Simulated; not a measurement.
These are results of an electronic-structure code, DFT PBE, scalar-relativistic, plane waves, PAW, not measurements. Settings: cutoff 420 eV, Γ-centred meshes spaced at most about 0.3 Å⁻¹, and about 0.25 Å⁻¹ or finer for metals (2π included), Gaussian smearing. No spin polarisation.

Each guess is relaxed in cell and atoms at zero pressure, on a coarse mesh first where it starts far from rest and then on a converged one. The steps can't lower the symmetry of the start, but it can rise. Energies are static (0 K, no zero-point motion).

Two unrelaxed guesses for Ti₂Si₃N₅:

A. (collinear spin from parallel moments)

```cif
data_structure
_symmetry_space_group_name_H-M 'R-3m:H'
_symmetry_Int_Tables_number 166
_cell_length_a 3.2868
_cell_length_b 3.2868
_cell_length_c 40.2551
_cell_angle_alpha 90.000
_cell_angle_beta 90.000
_cell_angle_gamma 120.000
_cell_volume 376.62
loop_
_atom_site_label
_atom_site_type_symbol
_atom_site_symmetry_multiplicity
_atom_site_Wyckoff_symbol
_atom_site_fract_x
_atom_site_fract_y
_atom_site_fract_z
_atom_site_occupancy
Ti1 Ti 6 c 0.66667 0.33333 0.73333 1
Si1 Si 6 c 0.00000 0.00000 0.80000 1
Si2 Si 3 a 0.00000 0.00000 0.00000 1
N1 N 6 c 0.33333 0.66667 0.76667 1
N2 N 3 b 0.66667 0.33333 0.83333 1
N3 N 6 c 0.33333 0.66667 0.96667 1
```

B. (collinear spin from parallel moments)

```cif
data_structure
_symmetry_space_group_name_H-M 'I4/mmm'
_symmetry_Int_Tables_number 139
_cell_length_a 3.2868
_cell_length_b 3.2868
_cell_length_c 23.2413
_cell_angle_alpha 90.000
_cell_angle_beta 90.000
_cell_angle_gamma 90.000
_cell_volume 251.08
loop_
_atom_site_label
_atom_site_type_symbol
_atom_site_symmetry_multiplicity
_atom_site_Wyckoff_symbol
_atom_site_fract_x
_atom_site_fract_y
_atom_site_fract_z
_atom_site_occupancy
Ti1 Ti 4 e 0.00000 0.00000 0.40000 1
Si1 Si 4 e 0.50000 0.50000 0.30000 1
Si2 Si 2 a 0.00000 0.00000 0.00000 1
N1 N 4 e 0.50000 0.50000 0.40000 1
N2 N 2 b 0.50000 0.50000 0.00000 1
N3 N 4 e 0.50000 0.50000 0.20000 1
```

Task: Do they relax into the same structure? If not, which is lower?

Result: No. A ends lower, by 114 meV/atom. A: R-3m at 12.6 Å³/atom → R-3m at 8.7 Å³/atom; B: I4/mmm at 12.6 Å³/atom → I4/mmm at 9.3 Å³/atom. Counting N atoms around Si and Ti (those within 1.25 times the shortest such distance or 1.15 times the sum of covalent radii, 1.27 where that leaves under three; a plus sign parts nearer from farther groups; a slash parts the counts of unlike sites), the end of A has Ti 6, Si 3+3/6 and the end of B has Ti 5, Si 4/6. End of A. Conventional cell: a = 2.796 Å, c = 38.686 Å. Around Ti lie 6 N at 2.24–2.36 Å and 6 Ti at 2.80 Å; Si on a site of symmetry 3m is surrounded by 3 N at 1.84 Å and 3 N at 2.05 Å; N on a site of symmetry 3m is surrounded by 3 Si at 1.84 Å and 3 Ti at 2.36 Å; 3 more sites not described. End of B. Conventional cell: a = 2.841 Å, c = 22.918 Å. Ti is surrounded by 5 N at 2.10–2.17 Å, 1 N at 2.82 Å, 4 Ti at 2.84 Å and 4 Si at 2.91 Å; Si on a site of symmetry 4mm has 1 N at 1.75 Å, 1 N at 1.88 Å and 4 N at 2.03 Å; N on a site of symmetry 4mm has 1 Si at 1.75 Å and 4 Ti at 2.17 Å; 3 more sites not described.

Ends held by symmetry can be saddle points.
